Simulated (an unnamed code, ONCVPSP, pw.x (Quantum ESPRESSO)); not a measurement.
# pw.x on sc Au: one setting changed

Potential: optimised norm-conserving Vanderbilt (ONCV), ONCVPSP 4.0.1.1 (patched build), PBE; core [Kr] 4d10 4f14, reference 5s2 5p6 5d9 6s2; waves: 5s+6s: rc 1.70 bohr, ncon 3, nbas 7, qcut 5.6 1/bohr, 2 projectors; 5p: rc 1.55 bohr, ncon 5, nbas 8, qcut 10.5 1/bohr, 2 projectors, debl 4 Ha; 5d: rc 2.15 bohr, ncon 4, nbas 9, qcut 8.8 1/bohr, 3 projectors, debl 0.5 Ha; local part: polynomial inside 1.10 bohr (lpopt 2, dvloc0 6 Ha); core correction: Teter function, fcfact 5.25, rcfact 1.6.

The reference run (k-mesh 12³, cutoffs 110/440 Ry, Fermi–Dirac 0.01 Ry, mixing_beta 0.4, conv_thr 1e-9, no spin) gives -0.64 GPa at 20.793 Å³/atom, where all-electron LAPW gives -0.30 GPa. This run, with its own iteration cap, changes smearing to mv.

```
&control
  calculation='scf', prefix='x', pseudo_dir='./', outdir='./tmp', tstress=.true., disk_io='none'
/
&system
  ibrav=0, nat=1, ntyp=1, ecutwfc=110, ecutrho=440, nbnd=18,
  occupations='smearing', smearing='mv', degauss=0.01
/
&electrons
  conv_thr=1e-09, mixing_beta=0.4, electron_maxstep=50
/
ATOMIC_SPECIES
Au 1.0 Au.UPF
CELL_PARAMETERS angstrom
  2.74982919 0.00000000 0.00000000
  0.00000000 2.74982919 0.00000000
  0.00000000 0.00000000 2.74982919
ATOMIC_POSITIONS crystal
Au 0.0000 0.0000 0.0000
K_POINTS automatic
12 12 12 0 0 0
```

```bash
pw.x < Au.scf.in > Au.scf.out
```

Task: How does the run end?

Result: It converges in 8 iterations; the free energy moves by +10.0 meV/atom and the pressure by +0.08 GPa. This scheme is built to cancel the term in the square of the width that Fermi–Dirac smearing leaves in the F of a metal.

```
Message from routine setup:
     using ibrav=0 with symmetry is DISCOURAGED, use correct ibrav instead
     lattice parameter (alat)  =       5.1964  a.u.
     unit-cell volume          =     140.3181 (a.u.)^3
     number of electrons       =        19.00
     number of Kohn-Sham states=           18
     kinetic-energy cutoff     =     110.0000  Ry
     charge density cutoff     =     440.0000  Ry
     scf convergence threshold =      1.0E-09
     Exchange-correlation= PBE
     number of k points=    84  Marzari-Vanderbilt smearing, width (Ry)=  0.0100
     iteration #  1     ecut=   110.00 Ry     beta= 0.40
     total energy              =    -309.65886095 Ry
     estimated scf accuracy    <       0.00745886 Ry
     iteration #  2     ecut=   110.00 Ry     beta= 0.40
     total energy              =    -309.66003269 Ry
     estimated scf accuracy    <       0.00056668 Ry
     iteration #  3     ecut=   110.00 Ry     beta= 0.40
     total energy              =    -309.66001225 Ry
     estimated scf accuracy    <       0.00017632 Ry
     [... 2 iterations left out ...]
     iteration #  6     ecut=   110.00 Ry     beta= 0.40
     total energy              =    -309.66002748 Ry
     estimated scf accuracy    <          9.9E-09 Ry
     iteration #  7     ecut=   110.00 Ry     beta= 0.40
     total energy              =    -309.66002748 Ry
     estimated scf accuracy    <          9.2E-09 Ry
     iteration #  8     ecut=   110.00 Ry     beta= 0.40
     the Fermi energy is    15.4515 ev
!    total energy              =    -309.66002748 Ry
     estimated scf accuracy    <          5.8E-10 Ry
     smearing contrib. (-TS)   =      -0.00006754 Ry
     The total energy is F=E-TS. E is the sum of the following terms:
     one-electron contribution =    -108.36932512 Ry
     hartree contribution      =      63.44772002 Ry
     xc contribution           =     -67.62888523 Ry
     ewald contribution        =    -197.10946962 Ry
     convergence has been achieved in   8 iterations
          total   stress  (Ry/bohr**3)                   (kbar)     P=       -5.58
     Message from routine punch:
     Nothing written, as per user request (disk_io='none')
```

The run took about 36 s on one core of a shared host (Neoverse-V2, 96 threads, 742 GiB, load 67).

Quantum ESPRESSO was version 7.5.
